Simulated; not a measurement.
A trial structure of Al2BiBr was built thus: random cell by space group and Wyckoff sites (I4/mmm, No. 139). Its size is a rough estimate.

```yaml
crystal:
  lattice:
    - [-2.84886, 2.84886, 3.41224]
    - [2.84886, -2.84886, 3.41224]
    - [2.84886, 2.84886, -3.41224]
  atoms:
    - { symbol: Al, position: [0.74624, 0.74624, 0.00000] }
    - { symbol: Al, position: [0.25376, 0.25376, 0.00000] }
    - { symbol: Bi, position: [0.50000, 0.50000, 0.00000] }
    - { symbol: Br, position: [0.00000, 0.00000, 0.00000] }
```

The calculation used DFT PBE, scalar-relativistic, plane waves, PAW. Cutoff 420 eV, Gaussian smearing, Γ-centred meshes. Cell and atoms relax first on a coarse mesh and then on a finer one. In between, the cell is made exact in the group found at 0.06 Å. In metals the finer mesh still leaves noise of several meV/atom or more. The steps can't lower the symmetry of their start. No spin polarisation.

A guess keeps its type if space group and coordination stay and the shape of the cell changes little (axis ratios within about 15 %, angles within 6°); the volume may change.

Q: Will the relaxed cell still be of the starting type?

A: It doesn't keep its type. The symmetry stays I4/mmm (No. 139). The volume per atom grows by 2.2 %, from 27.7 to 28.3 Å³. The shortest distance goes from 1.68 Å (Al–Bi) to 2.98 Å (Bi–Br). The ratio c/a of the conventional cell changes by a factor of 2.53. Counting neighbours within 15 % of an atom's shortest distance, the start has Al 2, Bi 2, Br 2 and the end Al 6, Bi 6, Br 6. In detail, at the end around Al lie 1 Bi at 2.99 Å, 4 Al at 3.01 Å and 1 Br at 3.40 Å; Bi has 4 Br at 2.98 Å and 2 Al at 2.99 Å; Br is surrounded by 4 Bi at 2.98 Å and 2 Al at 3.40 Å.

```
Al Bi Br
1.0
    -2.10592    2.10592    6.38186
     2.10592   -2.10592    6.38186
     2.10592    2.10592   -6.38186
Al Bi Br
2 1 1
Direct
  0.73401 0.73401 0.00000
  0.26599 0.26599 0.00000
  0.50000 0.50000 0.00000
  0.00000 0.00000 0.00000
```

The zero of energy is the elements' standard structures at the same level; no fitted shifts are applied. The references include crystalline Br.

Q: At what energy does it end?

A: +0.33 eV/atom. It can't be a ground state, since the elements alone are lower.

The last run used a 16×16×16 mesh for its 4-atom cell and Gaussian smearing of 0.10 eV. Spin–orbit coupling, which can matter for Bi, is left out. The reference form of Br is held partly by dispersion forces, which this level lacks. Symmetry constrained the relaxation, so the result can be a saddle point. Another cell of Al2BiBr relaxed alike, in P-1, lies 0.42 eV/atom lower, so this cell isn't the stable form at this level.

Wall time of the runs, where recorded: PBE single point (4 atoms), 1.2 s; PBE cell relaxation (4 runs, 4 to 8 atoms), 6 to 74 s each. They ran on one thread of Intel Xeon 6975P-C (Granite Rapids). Launch command: `dft run input.yaml --threads 1 --pin off --max-ram 2560MiB --backend cpu --events-out ev --progress --plain --runs-dir out`. The times give a sense of scale, and aren't a controlled comparison. The hosts were shared with other jobs. The program was a development build.
